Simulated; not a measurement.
All numbers below come from an electronic-structure code, DFT PBE, scalar-relativistic, plane waves, PAW. Cutoff 420 eV, Γ-centred meshes of about 0.25 Å⁻¹ or finer for metals and 0.3 Å⁻¹ for insulators (2π included), Gaussian smearing. Collinear spin where magnetic atoms keep a moment.

Relaxed structures of Mg₃MnP₃, with energies over the first row. Coordination counts P atoms around Mg and Mn (those within 1.25 times the shortest such distance or 1.15 times the sum of covalent radii; a plus sign parts nearer from farther groups; a slash parts the counts of unlike sites).

| # | form | sites | V (Å³/atom) | coordination | ΔE (meV/atom) | moments |
| --- | --- | --- | --- | --- | --- | --- |
| 1 | Pm-3m | Mg 3c; Mn 1a; P 3d | 19.6 | Mg 4, Mn 6 | 0 | ferromagnetic moments up to 3.6 μB |
| 2 | P6/mmm | Mg 3g; Mn 1a; P 2c, 1b | 18.1 | Mg 6, Mn 2 | 190 | ferromagnetic moments up to 3.5 μB |

A further structure, relaxed alike (ferromagnetic moments up to 3.7 μB):

```
CELL_PARAMETERS angstrom
3.29228 0.00000 0.00000
0.00000 4.05795 0.00000
0.00000 0.00000 10.69968
ATOMIC_POSITIONS crystal
Mg 0.00000 0.00000 0.00000
Mg 0.50000 0.50000 0.24099
Mg 0.50000 0.50000 0.75901
Mn 0.00000 0.00000 0.50000
P 0.50000 0.50000 0.00000
P 0.00000 0.00000 0.28407
P 0.00000 0.00000 0.71593
```

Problem. Where does it fall in the ranking, and at what energy?

Solution. It falls between rows 1 and 2, 21 meV/atom above row 1, with space group Pmmm (No. 47) and 20.4 Å³/atom. Counting P atoms around Mg and Mn, this cell has Mg 5/4+2, Mn 2 and row 1 has Mg 4, Mn 6. Around Mg on a site of symmetry mmm lie 4 P at 2.61 Å and 2 P at 3.04 Å; Mg on a site of symmetry mm2 has 5 P at 2.58–2.65 Å; around Mn lie 2 P at 2.31 Å; P on a site of symmetry mmm has 6 Mg at 2.58–2.61 Å; 1 more site not described.

The k mesh leaves some 4 meV/atom of noise in the energy of each metallic cell. The magnetic state reached may not be the lowest. With atoms moved at random, row 1 came back. Row 2 and the further cell had no clear such test and can be saddle points. Some candidate types were left out of the draw beforehand, so a known form may be missing.

Wall times, where recorded: PBE phonon run, 2.4 min on 3 threads; PBE cell relaxation (3 runs, 7 atoms), 36 s to 6.5 min each on one thread. They ran on Arm Neoverse V1. Launch command of the longest: `dft run input.yaml --threads 1 --pin off --max-ram 2560MiB --backend cpu --events-out ev --progress --plain --runs-dir out`. The times give a sense of scale, and aren't a controlled comparison. The hosts were shared, so the times are rough. The program was a development build.
